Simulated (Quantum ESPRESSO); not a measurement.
Input of a Quantum ESPRESSO 7.5 run:

pw.in

```
&CONTROL
  calculation = 'scf'
  prefix = 'pwscf'
  outdir = './tmp'
  pseudo_dir = './pseudo'
  tprnfor = .true.
  disk_io = 'nowf'
/
&SYSTEM
  ibrav = 0
  nat = 3
  ntyp = 2
  ecutwfc = 45
  ecutrho = 360
  nbnd = 24
  occupations = 'smearing'
  smearing = 'gaussian'
  degauss = 0.00367493
  nosym = .true.
  starting_ns_eigenvalue(1,1,1) = 0
  starting_ns_eigenvalue(2,1,1) = 0
  starting_ns_eigenvalue(3,1,1) = 0
  starting_ns_eigenvalue(4,1,1) = 1
  starting_ns_eigenvalue(5,1,1) = 1
/
&ELECTRONS
  conv_thr = 7.5d-07
  electron_maxstep = 100
  mixing_beta = 0.3
  mixing_ndim = 12
  mixing_fixed_ns = 5
/
ATOMIC_SPECIES
Cr    51.9961 cr_pbesol_v1.5.uspp.F.UPF
Br    79.9040 br_pbesol_v1.4.uspp.F.UPF
CELL_PARAMETERS angstrom
   3.9345972300    0.0000000000    0.0000000000
  -1.9672986100    3.4074611500    0.0000000000
   0.0000000000    0.0000000000    6.3473219400
ATOMIC_POSITIONS crystal
Cr     0.0000000000    0.0000000000    0.0000000000
Br     0.3333333333    0.6666666667    0.2520000000
Br     0.6666666667    0.3333333333    0.7480000000
K_POINTS automatic
5 5 3 0 0 0
HUBBARD {ortho-atomic}
U Cr-3d 4.0
```

Potentials or basis: GBRV 1.5 PBEsol.

The run is started by

```bash
$ OMP_NUM_THREADS=1 pw.x -in pw.in > pw.out
```

Predict the largest force.

1.396 eV/Å.

Predict the band gap on the k mesh.

2.56 eV, indirect (least direct gap 2.72 eV).

Forces on the atoms (eV/Å):
```
Cr   0.000  0.000  0.000
Br   0.001 -0.001 -1.396
Br  -0.001  0.001  1.396
```

Caveat: an odd mesh through Γ misses points on the zone boundary, where band edges often lie; forces of over 1 eV/Å show positions far from the minimum, so gaps and moduli don't describe the material at rest. Spin polarisation is off, so any magnetic state and its effect on volume and gap are missing.

Timing: the PBEsol+U single point behind this (3 atoms in its input) took 67 s of wall time on one thread of Intel Xeon Platinum 8375C (Ice Lake). The host was shared with other jobs.
